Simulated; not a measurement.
All numbers below come from an electronic-structure code, DFT PBE, scalar-relativistic, plane waves, PAW. Settings: cutoff 420 eV, Γ-centred meshes spaced at most about 0.3 Å⁻¹, and about 0.25 Å⁻¹ or finer for metals (2π included), Gaussian smearing. No spin polarisation.

Temperature and zero-point effects are left out.

Two relaxed structures of SiHg:

A.

```xyz
4
Lattice="2.4390 -5.0443 0.0000 2.4390 5.0443 0.0000 0.0000 0.0000 3.8313" Properties=species:S:1:pos:R:3 pbc="T T T"
Si    2.4390    4.3396    0.9578
Si    2.4390   -4.3396    2.8734
Hg    2.4390   -1.5872    0.9578
Hg    2.4390    1.5872    2.8734
```

B.

```xyz
2
Lattice="3.8953 0.0000 0.0000 0.0000 3.8953 0.0000 0.0000 0.0000 2.8279" Properties=species:S:1:pos:R:3 pbc="T T T"
Si    0.0000    0.0000    0.0000
Hg    1.9476    1.9476    0.0000
```

Question: Which would you expect to be lower, and how large is the difference?

Answer: A is lower, by 251 meV/atom. A has space group Cmcm (No. 63), 23.6 Å³/atom and no gap on its mesh; B has space group P4/mmm (No. 123), 21.5 Å³/atom and no gap. Counting Si atoms around Hg (those within 1.25 times the shortest such distance or 1.15 times the sum of covalent radii), A has Hg 2 and B has Hg 4. A holds Si–Si chains (shortest 2.38 Å); in B the shortest Si–Si distance is 2.83 Å, near bonding range too. Even the lower one lies +0.23 eV/atom against the reference forms of the elements (uncorrected), so neither is stable at this level. In A, Si has 2 Si at 2.38 Å and 2 Hg at 2.59 Å; Hg has 2 Si at 2.59 Å. In B, Si has 4 Hg at 2.75 Å and 2 Si at 2.83 Å; around Hg lie 4 Si at 2.75 Å and 2 Hg at 2.83 Å. Both come from invented guesses.

Weakly bound directions are ill-defined at this level, which has no dispersion term (Cmcm), and this can change margins and order among such cells. These runs have no spin–orbit coupling, which can matter for Hg. Cells relaxed within their symmetry can be saddle points.
